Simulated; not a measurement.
# The perfect (6,0) C nanotube, part 2 of 3

Aim: is the (6,0) C nanotube a metal or a semiconductor?

DFT PBE, plane waves, PAW; relaxation of a wire's period (the session's first sound run).

So far. Step 2 (The relaxed wire): The cell's length comes to 4.262 Å with spin left out.

### Step 3. Bands of the perfect wire

This step: DFT PBE, plane waves, PAW; bands of a perfect wire.

At the relaxed period the bands are computed along the axis; those that cross an energy going forward count the channels that a perfect wire would open there.

input.yaml reads:

```yaml
crystal:
  lattice:
    - [11.497, 0.0, 0.0]
    - [0.0, 11.497, 0.0]
    - [0.0, 0.0, 4.262368915]
  atoms:
    - { symbol: C, position: [0.289686334, 0.500014012, 0.001336124] }
    - { symbol: C, position: [0.394848513, 0.682165166, 0.001326649] }
    - { symbol: C, position: [0.394848513, 0.317862858, 0.001326649] }
    - { symbol: C, position: [0.605179511, 0.682165166, 0.001326649] }
    - { symbol: C, position: [0.605179511, 0.317862858, 0.001326649] }
    - { symbol: C, position: [0.710341689, 0.500014012, 0.001336124] }
    - { symbol: C, position: [0.289686334, 0.500014012, 0.33199721] }
    - { symbol: C, position: [0.394848513, 0.682165166, 0.332006685] }
    - { symbol: C, position: [0.394848513, 0.317862858, 0.332006685] }
    - { symbol: C, position: [0.605179511, 0.682165166, 0.332006685] }
    - { symbol: C, position: [0.605179511, 0.317862858, 0.332006685] }
    - { symbol: C, position: [0.710341689, 0.500014012, 0.33199721] }
    - { symbol: C, position: [0.317862858, 0.605179511, 0.501326649] }
    - { symbol: C, position: [0.317862858, 0.394848513, 0.501326649] }
    - { symbol: C, position: [0.500014012, 0.710341689, 0.501336124] }
    - { symbol: C, position: [0.500014012, 0.289686334, 0.501336124] }
    - { symbol: C, position: [0.682165166, 0.605179511, 0.501326649] }
    - { symbol: C, position: [0.682165166, 0.394848513, 0.501326649] }
    - { symbol: C, position: [0.317862858, 0.605179511, 0.832006685] }
    - { symbol: C, position: [0.317862858, 0.394848513, 0.832006685] }
    - { symbol: C, position: [0.500014012, 0.710341689, 0.83199721] }
    - { symbol: C, position: [0.500014012, 0.289686334, 0.83199721] }
    - { symbol: C, position: [0.682165166, 0.605179511, 0.832006685] }
    - { symbol: C, position: [0.682165166, 0.394848513, 0.832006685] }
kpoints:
  mp_grid: { grid: [1, 1, 19] }
  band_path: { path: ["Γ", Z], npoints: 90 }
scf:
  occupations: { method: fermi_dirac, width: 0.05 }
hamiltonian:
  xc: pbe
output:
  dos: { e_range: [-5, 4] }
  write_potential: true
  write_density: true
  volumetric_format: npy
```

On the command line:

```bash
dft run input.yaml --threads 4 --pin off --max-ram 16384MiB --backend cpu --events-out ev --progress --plain --runs-dir out
```

Numbers of over 12 decimals in the logs are rounded to 6 here.

Log:

```text
[...]
Crystal: 24 atoms, lattice volume = 563.404 Å³
Basis set: ecut = 420 eV, 10983 PW (Γ)
Bands: 72, of which v1, the nominal top of the filled ones, is band 48 counted from 1 (47 counted from 0)
Symmetry: 16 space group operations
[...]
k-points: 10 of 19
[...]
SCF iter   1: F=—  HF=-6014.116863 eV  |F-HF|=—  |Δ(HF+E_count)|=         —  Δρ=4.25e-3  dr2=6.58e-2  ethr=1.77e-3  ⟨swp⟩=13.6  Hψ=5311  notcnv=0  defer=59
[...]
SCF iter   6: F=-6014.155065 eV  HF=-6014.155065 eV  |F-HF|=3.79e-8  |Δ(HF+E_count)|=   1.13e-6  Δρ=2.72e-6  dr2=6.70e-8  ethr=1.04e-10  ⟨swp⟩=17.9  Hψ=4748  notcnv=0
SCF 1 converged in 6 iterations: F = -6014.155065 eV  dr2 = 6.70e-8
[...]
NSCF: frozen V_eff on 91 k-points
WARN: The output density's exchange-correlation potential varies sharply where the density is thin. Do not read a vacuum level from v_tot or v_xc, or from such a field of the output density. On a cell that repeats whose density bears no net charge and no dipole along the vacuum's axis use v_es (v_loc + v_h of the components); under efield.dipole_correction with no amplitude use v_es + v_field, which holds any externa [...]
SCF converged after 6 iterations
Free energy (F): -6014.155065 eV
[...]
Internal energy: -6014.133958 eV  (E = F + TS)
E sigma→0 (E₀):  -6014.144512 eV
Entropy (-TS):   -0.021107 eV (-0.879 meV/atom)
Fermi energy:    -0.337475 eV
[...]
--- Band table (eV; the first three rows and the last of 10) ---
  k-point 0: bands = [... 44 lower, -1.6936, -1.6936, -0.8935, -0.0777, -0.0672, 0.0167, 0.0167, 0.3048, ... 20 higher]
  k-point 1: bands = [... 44 lower, -1.8445, -1.8445, -0.7366, -0.3191, -0.3128, 0.1679, 0.1679, 0.5362, ... 20 higher]
  k-point 2: bands = [... 44 lower, -2.1956, -2.1956, -0.6925, -0.6882, -0.3816, 0.5204, 0.5204, 0.8808, ... 20 higher]
  k-point 9: bands = [... 44 lower, -3.2474, -3.2447, -1.8930, -1.8930, 2.0498, 2.0498, 2.5045, 2.8832, ... 20 higher]
```

Run time: 50 s. Hardware: 4 threads of Arm Neoverse V1, shared host; peak memory 2.2 GiB.

The column dr2 measures how far the density is from self-consistency, as an energy; F and HF (Harris–Foulkes) agree once it is small.

Numbers from this step:

* band gap: 0 eV

The electronic bands at the labelled points (eV, zero at the Fermi level; # counts the bands kept):

```
  point    #25    #26    #27    #28   #29   #30   #31   #32
      Γ  -1.36  -1.36  -0.56   0.26  0.27  0.35  0.35  0.64
halfway  -1.76  -1.76  -1.43  -1.43  1.13  2.09  2.09  2.17
      Z  -3.05  -3.05  -1.55  -1.55  2.38  2.38  3.03  3.03
```

Between Γ and Z the bands cross the Fermi level 3 times, so a perfect wire would conduct at least 3 G₀, with spin left out.

### Step 4. Strain along the wire, period over the relaxed period 0.96, k-mesh 1×1×15

This step: DFT PBE, plane waves, PAW; relaxation at a fixed period.

The period is set to 0.96 times the relaxed one and the atoms relax within it: strain changes bond lengths and angles, which shifts the bands against each other. Against the first PBE run of this kind, the mesh along the wire has 15 points against 19.

The cell differs from the one that the last finished run ended in (c 4.262 → 4.092 Å).

input.yaml: that of step 3 with these lines changed.

```diff
@@ -4,3 +4,3 @@
     - [0.0, 11.497, 0.0]
-    - [0.0, 0.0, 4.262368915]
+    - [0.0, 0.0, 4.0918741584]
   atoms:
@@ -31,3 +31,3 @@
 kpoints:
-  mp_grid: { grid: [1, 1, 19] }
+  mp_grid: { grid: [1, 1, 15] }
   band_path: { path: ["Γ", Z], npoints: 90 }
@@ -37,6 +37,6 @@
   xc: pbe
+relax:
+  max_steps: 40
+  f_tol: 0.02
 output:
-  dos: { e_range: [-5, 4] }
-  write_potential: true
-  write_density: true
-  volumetric_format: npy
+  stress: true
```

Log:

```text
Warning: output.stress: scf.convergence.dr2_threshold = 1e-7 eV (the SCF's general default) is looser than the 2.4e-9 eV advised for a printed stress (1e-10 eV for each atom of the cell: 24). What an SCF threshold leaves in a stress goes as its square root, and in the free energy as the threshold itself, and one threshold admits the most on a small cell: [figures from the program's tests cut] Every solve of this run  [...]
[...]
Crystal: 24 atoms, lattice volume = 540.868 Å³
Basis set: ecut = 420 eV, 10565 PW (Γ), exchange–correlation on 160×160×60 points (8 copies of the dense FFT grid, shifted against one another)
Bands: 72, of which v1, the nominal top of the filled ones, is band 48 counted from 1 (47 counted from 0)
Symmetry: 16 space group operations
[...]
k-points: 8 of 15
[...]
SCF iter   1: F=—  HF=-6012.885101 eV  |F-HF|=—  |Δ(HF+E_count)|=         —  Δρ=5.48e-3  dr2=1.05e-1  ethr=1.77e-3  ⟨swp⟩=13.2  Hψ=4281  notcnv=0  defer=56
[...]
SCF iter   6: F=-6012.929237 eV  HF=-6012.929237 eV  |F-HF|=3.08e-7  |Δ(HF+E_count)|=   7.04e-6  Δρ=4.54e-6  dr2=3.69e-7  ethr=1.04e-8  ⟨swp⟩=5.0  Hψ=1843  notcnv=0
SCF 1 converged in 6 iterations: F = -6012.929237 eV  dr2 = 3.69e-7
[...]
relax step   1: F+E_penalty+E_count = -6012.92923654 eV  Δ(F+E_penalty+E_count) = +0.000e0 eV  max|allowed force component| = 9.313e-1 eV/Å  Δτ_max = 0.0000 Å  (6 SCF iters, dr2 threshold 1.00e-5 eV, accepted)
[...]
SCF iter   5: F=-6013.057340 eV  HF=-6013.057340 eV  |F-HF|=1.38e-7  |Δ(HF+E_count)|=   4.40e-6  Δρ=6.13e-6  dr2=3.06e-7  ethr=4.73e-9  ⟨swp⟩=3.5  Hψ=1426  notcnv=0
SCF 2 converged in 5 iterations: F = -6013.057340 eV  dr2 = 3.06e-7
[...]
relax step   2: F+E_penalty+E_count = -6013.05733992 eV  Δ(F+E_penalty+E_count) = -1.281e-1 eV  max|allowed force component| = 4.051e-1 eV/Å  Δτ_max = 0.0190 Å  (5 SCF iters, dr2 threshold 5.42e-5 eV, accepted)
SCF iter   1: F=—  HF=-6013.067319 eV  |F-HF|=—  |Δ(HF+E_count)|=         —  Δρ=1.94e-3  dr2=1.74e-2  ethr=1.18e-4  ⟨swp⟩=2.0  Hψ=1154  notcnv=0  defer=130
[...]
SCF iter   5: F=-6013.061357 eV  HF=-6013.061357 eV  |F-HF|=2.69e-8  |Δ(HF+E_count)|=   1.41e-6  Δρ=3.16e-6  dr2=2.58e-8  ethr=9.58e-10  ⟨swp⟩=1.9  Hψ=1406  notcnv=0
SCF 3 converged in 5 iterations: F = -6013.061357 eV  dr2 = 2.58e-8
relax step   3: F+E_penalty+E_count = -6013.06135703 eV  Δ(F+E_penalty+E_count) = -4.017e-3 eV  max|allowed force component| = 1.113e-1 eV/Å  Δτ_max = 0.0064 Å  (5 SCF iters, dr2 threshold 1.03e-5 eV, accepted)
[...]
relax step   4: F+E_penalty+E_count = -6013.07785726 eV  Δ(F+E_penalty+E_count) = -1.650e-2 eV  max|allowed force component| = 4.243e-3 eV/Å  Δτ_max = 0.0123 Å  (5 SCF iters, dr2 threshold 9.34e-7 eV, accepted)
[...]
SCF iter   3: F=-6013.077857 eV  HF=-6013.077857 eV  |F-HF|=5.93e-10  |Δ(HF+E_count)|=   4.35e-8  Δρ=3.81e-7  dr2=1.08e-9  ethr=1.04e-10  ⟨swp⟩=3.0  Hψ=1918  notcnv=0
SCF 5 converged in 3 iterations: F = -6013.077857 eV  dr2 = 1.08e-9
[...]
relax step   5: F+E_penalty+E_count = -6013.07785734 eV  Δ(F+E_penalty+E_count) = -8.007e-8 eV  max|allowed force component| = 4.238e-3 eV/Å  Δτ_max = 0.0000 Å  (3 SCF iters, accepted)
[...]
the band table was solved once a step of the walk had ended and its energy, with any forces and stress, was formed, with the checks that follow a solve (4138 applications of the Hamiltonian). They found nothing against the state; the energy, forces and stress were not computed again (output.eigenvalues in the input reference)
[...]
SCF converged after 3 iterations
Free energy (F): -6013.077857 eV
[...]
Internal energy: -6013.059312 eV  (E = F + TS)
E sigma→0 (E₀):  -6013.068585 eV
Entropy (-TS):   -0.018545 eV (-0.773 meV/atom)
Fermi energy:    -0.260913 eV
[...]
--- Forces (eV/Å), atoms counted from 1 ---
  atom   1  C     -0.00221851     0.00000000    -0.00256914
  atom   2  C     -0.00088656     0.00091938    -0.00423783
  atom   3  C     -0.00088656    -0.00091938    -0.00423783
  atom   4  C      0.00088656     0.00091938    -0.00423783
  atom   5  C      0.00088656    -0.00091938    -0.00423783
  atom   6  C      0.00221851    -0.00000000    -0.00256914
  atom   7  C     -0.00221851     0.00000000     0.00256914
  atom   8  C     -0.00088656     0.00091938     0.00423783
  atom   9  C     -0.00088656    -0.00091938     0.00423783
  atom  10  C      0.00088656     0.00091938     0.00423783
  atom  11  C      0.00088656    -0.00091938     0.00423783
  atom  12  C      0.00221851    -0.00000000     0.00256914
  atom  13  C     -0.00091938     0.00088656    -0.00423783
  atom  14  C     -0.00091938    -0.00088656    -0.00423783
  atom  15  C      0.00000000     0.00221851    -0.00256914
  atom  16  C     -0.00000000    -0.00221851    -0.00256914
  atom  17  C      0.00091938     0.00088656    -0.00423783
  atom  18  C      0.00091938    -0.00088656    -0.00423783
  atom  19  C     -0.00091938     0.00088656     0.00423783
  atom  20  C     -0.00091938    -0.00088656     0.00423783
  atom  21  C      0.00000000     0.00221851     0.00256914
  atom  22  C     -0.00000000    -0.00221851     0.00256914
  atom  23  C      0.00091938     0.00088656     0.00423783
  atom  24  C      0.00091938    -0.00088656     0.00423783
  max |Σ_I F_I| component: 9.54e-18 eV/Å
--- Stress (GPa, compression-positive) ---
        0.013843       0.000000       0.000000
        0.000000       0.013843       0.000000
        0.000000       0.000000      15.771274
  P = ⅓ Tr σ = 5.2663 GPa (52.663 kbar)
--- Band table (eV; the first three rows and the last of 8) ---
  k-point 0: bands = [... 44 lower, -1.1565, -1.1565, -0.7786, -0.1020, -0.0883, 0.1032, 0.1032, 0.8053, ... 20 higher]
  k-point 1: bands = [... 44 lower, -1.4584, -1.4584, -0.4857, -0.3171, -0.3076, 0.3928, 0.3928, 0.9933, ... 20 higher]
  k-point 2: bands = [... 44 lower, -2.0343, -2.0343, -0.7470, -0.7413, 0.0361, 0.9340, 0.9340, 1.3489, ... 20 higher]
  k-point 7: bands = [... 44 lower, -3.1341, -3.1320, -1.9165, -1.9165, 2.2670, 2.2670, 2.5671, 3.0624, ... 20 higher]
--- Relaxed structure (5 steps of the walk, 5 accepted, 0 SCFs on fresh bases) ---
  F+E_penalty+E_count = -6013.07785734 eV   max|allowed force component| = 4.238e-3 eV/Å
  atoms:
    - { symbol: C, position: [0.287518, 0.500014, -0.000676826] }
    - { symbol: C, position: [0.393781, 0.684012, -0.00069585] }
    - { symbol: C, position: [0.393781, 0.316016, -0.00069585] }
    - { symbol: C, position: [0.606247, 0.684012, -0.00069585] }
    - { symbol: C, position: [0.606247, 0.316016, -0.00069585] }
    - { symbol: C, position: [0.712510, 0.500014, -0.000676826] }
    - { symbol: C, position: [0.287518, 0.500014, 0.334010] }
    - { symbol: C, position: [0.393781, 0.684012, 0.334029] }
    - { symbol: C, position: [0.393781, 0.316016, 0.334029] }
    - { symbol: C, position: [0.606247, 0.684012, 0.334029] }
    - { symbol: C, position: [0.606247, 0.316016, 0.334029] }
    - { symbol: C, position: [0.712510, 0.500014, 0.334010] }
    - { symbol: C, position: [0.316016, 0.606247, 0.499304] }
    - { symbol: C, position: [0.316016, 0.393781, 0.499304] }
    - { symbol: C, position: [0.500014, 0.712510, 0.499323] }
    - { symbol: C, position: [0.500014, 0.287518, 0.499323] }
    - { symbol: C, position: [0.684012, 0.606247, 0.499304] }
    - { symbol: C, position: [0.684012, 0.393781, 0.499304] }
    - { symbol: C, position: [0.316016, 0.606247, 0.834029] }
    - { symbol: C, position: [0.316016, 0.393781, 0.834029] }
    - { symbol: C, position: [0.500014, 0.712510, 0.834010] }
    - { symbol: C, position: [0.500014, 0.287518, 0.834010] }
    - { symbol: C, position: [0.684012, 0.606247, 0.834029] }
    - { symbol: C, position: [0.684012, 0.393781, 0.834029] }
```

Wall time 62 s (4 threads); peak memory 2.2 GiB; 4 min of CPU time.

Step by step:

```
step  energy less that of the first step (eV)  largest force component (eV/Å)
   1                                   0.0000                          0.9313
   2                                  -0.1281                          0.4051
   3                                  -0.1321                          0.1113
   4                                  -0.1486                          0.0042
   5                                  -0.1486                          0.0042
```

Forces are held to the 16 operations that the run works with; a distortion that breaks them can't arise in this run.

The atoms that moved most (Å):

```
atom      dx      dy      dz  length
 C15   0.000   0.025  -0.008   0.026
 C12   0.025   0.000   0.008   0.026
  C6   0.025   0.000  -0.008   0.026
 C21   0.000   0.025   0.008   0.026
 C16   0.000  -0.025  -0.008   0.026
  C7  -0.025   0.000   0.008   0.026
  C1  -0.025   0.000  -0.008   0.026
 C22   0.000  -0.025   0.008   0.026
```

Final coordinates:

```
C
1.0
    11.49700    0.00000    0.00000
     0.00000   11.49700    0.00000
     0.00000    0.00000    4.09187
C
24
Direct
  0.28752 0.50001 0.99932
  0.39378 0.68401 0.99930
  0.39378 0.31602 0.99930
  0.60625 0.68401 0.99930
  0.60625 0.31602 0.99930
  0.71251 0.50001 0.99932
  0.28752 0.50001 0.33401
  0.39378 0.68401 0.33403
  0.39378 0.31602 0.33403
  0.60625 0.68401 0.33403
  0.60625 0.31602 0.33403
  0.71251 0.50001 0.33401
  0.31602 0.60625 0.49930
  0.31602 0.39378 0.49930
  0.50001 0.71251 0.49932
  0.50001 0.28752 0.49932
  0.68401 0.60625 0.49930
  0.68401 0.39378 0.49930
  0.31602 0.60625 0.83403
  0.31602 0.39378 0.83403
  0.50001 0.71251 0.83401
  0.50001 0.28752 0.83401
  0.68401 0.60625 0.83403
  0.68401 0.39378 0.83403
```

Numbers from this step:

| Property | Result |
| --- | --- |
| energy at zero smearing | -6013.0686 eV |

The electronic bands at the labelled points (eV, zero at the Fermi level; # counts the bands kept):

```
  point    #27    #28    #29    #30   #31   #32   #33   #34
      Γ  -0.90  -0.90  -0.52   0.16  0.17  0.36  0.36  1.07
halfway  -1.91  -1.91  -1.35  -1.35  1.22  2.20  2.20  2.29
      Z  -3.07  -3.07  -1.65  -1.65  2.51  2.51  3.07  3.07
```

Bands cross the Fermi level, as under PBE at the relaxed period.

### Step 5. Strain along the wire, period over the relaxed period 0.98, k-mesh 1×1×15

The period is set to 0.98 times the relaxed one and the atoms relax within it: strain changes bond lengths and angles, which shifts the bands against each other. Against the first PBE run of this kind, the mesh along the wire has 15 points against 19.

The cell differs from the one that the last finished run ended in (c 4.092 → 4.177 Å).

input.yaml: that of step 4 with these lines changed.

```diff
@@ -4,3 +4,3 @@
     - [0.0, 11.497, 0.0]
-    - [0.0, 0.0, 4.0918741584]
+    - [0.0, 0.0, 4.1771215367]
   atoms:
```

Log:

```text
[...]
Crystal: 24 atoms, lattice volume = 552.136 Å³
Basis set: ecut = 420 eV, 10717 PW (Γ), exchange–correlation on 160×160×60 points (8 copies of the dense FFT grid, shifted against one another)
Bands: 72, of which v1, the nominal top of the filled ones, is band 48 counted from 1 (47 counted from 0)
Symmetry: 16 space group operations
[...]
- { symbol: C, position: [0.711398, 0.500014, 0.000442288] }
    - { symbol: C, position: [0.288630, 0.500014, 0.332891] }
    - { symbol: C, position: [0.394329, 0.683065, 0.332906] }
[...]
- { symbol: C, position: [0.500014, 0.711398, 0.832891] }
    - { symbol: C, position: [0.500014, 0.288630, 0.832891] }
    - { symbol: C, position: [0.683065, 0.605699, 0.832906] }
    - { symbol: C, position: [0.683065, 0.394329, 0.832906] }
[key lines of the parts left out:]
SCF converged after 2 iterations
Free energy (F): -6013.894749 eV
Fermi energy:    -0.302002 eV
P = ⅓ Tr σ = 2.5148 GPa (25.148 kbar)
```

Wall time 59 s (4 threads); peak memory 2.2 GiB.

Relaxation path:

```
step  energy less that of the first step (eV)  largest force component (eV/Å)
   1                                   0.0000                          0.3869
   2                                  -0.0270                          0.1702
   3                                  -0.0308                          0.0103
   4                                  -0.0308                          0.0103
```

The run keeps the 16 symmetry operations that it works with, so distortions that break them were not tested.

The atoms that moved most (Å):

```
atom      dx      dy      dz  length
 C15   0.000   0.012  -0.004   0.013
 C12   0.012   0.000   0.004   0.013
 C21   0.000   0.012   0.004   0.013
  C6   0.012   0.000  -0.004   0.013
 C16   0.000  -0.012  -0.004   0.013
  C7  -0.012   0.000   0.004   0.013
 C22   0.000  -0.012   0.004   0.013
  C1  -0.012   0.000  -0.004   0.013
```

The relaxed structure:

```cif
data_structure
_symmetry_space_group_name_H-M 'P 1'
_symmetry_Int_Tables_number 1
_cell_length_a 11.4970
_cell_length_b 11.4970
_cell_length_c 4.1771
_cell_angle_alpha 90.000
_cell_angle_beta 90.000
_cell_angle_gamma 90.000
_cell_volume 552.14
loop_
_atom_site_label
_atom_site_type_symbol
_atom_site_fract_x
_atom_site_fract_y
_atom_site_fract_z
_atom_site_occupancy
C1 C 0.28863 0.50001 0.00044 1
C2 C 0.39433 0.68307 0.00043 1
C3 C 0.39433 0.31696 0.00043 1
C4 C 0.60570 0.68307 0.00043 1
C5 C 0.60570 0.31696 0.00043 1
C6 C 0.71140 0.50001 0.00044 1
C7 C 0.28863 0.50001 0.33289 1
C8 C 0.39433 0.68307 0.33291 1
C9 C 0.39433 0.31696 0.33291 1
C10 C 0.60570 0.68307 0.33291 1
C11 C 0.60570 0.31696 0.33291 1
C12 C 0.71140 0.50001 0.33289 1
C13 C 0.31696 0.60570 0.50043 1
C14 C 0.31696 0.39433 0.50043 1
C15 C 0.50001 0.71140 0.50044 1
C16 C 0.50001 0.28863 0.50044 1
C17 C 0.68307 0.60570 0.50043 1
C18 C 0.68307 0.39433 0.50043 1
C19 C 0.31696 0.60570 0.83291 1
C20 C 0.31696 0.39433 0.83291 1
C21 C 0.50001 0.71140 0.83289 1
C22 C 0.50001 0.28863 0.83289 1
C23 C 0.68307 0.60570 0.83291 1
C24 C 0.68307 0.39433 0.83291 1
```

Electronic bands along the path, in eV, zero at the Fermi level; # counts the bands kept:

```
  point    #27    #28    #29    #30   #31   #32   #33   #34
      Γ  -1.13  -1.13  -0.53   0.21  0.22  0.36  0.36  0.85
halfway  -1.83  -1.83  -1.39  -1.39  1.19  2.15  2.15  2.23
      Z  -3.06  -3.06  -1.60  -1.60  2.45  2.45  3.06  3.06
```

Bands cross the Fermi level, as under PBE at the relaxed period.

(Continued in part 3 of 3.)

[Logs are printed without paths, hosts, clocks, repeated set-up lines and the standing remarks that a program may print on its own settings, such as how far it seeks lower states.]

[Hosts, paths, dates, database ids (printed as entryN), source tags and the programs' standing remarks are cut or masked in the printed files.]
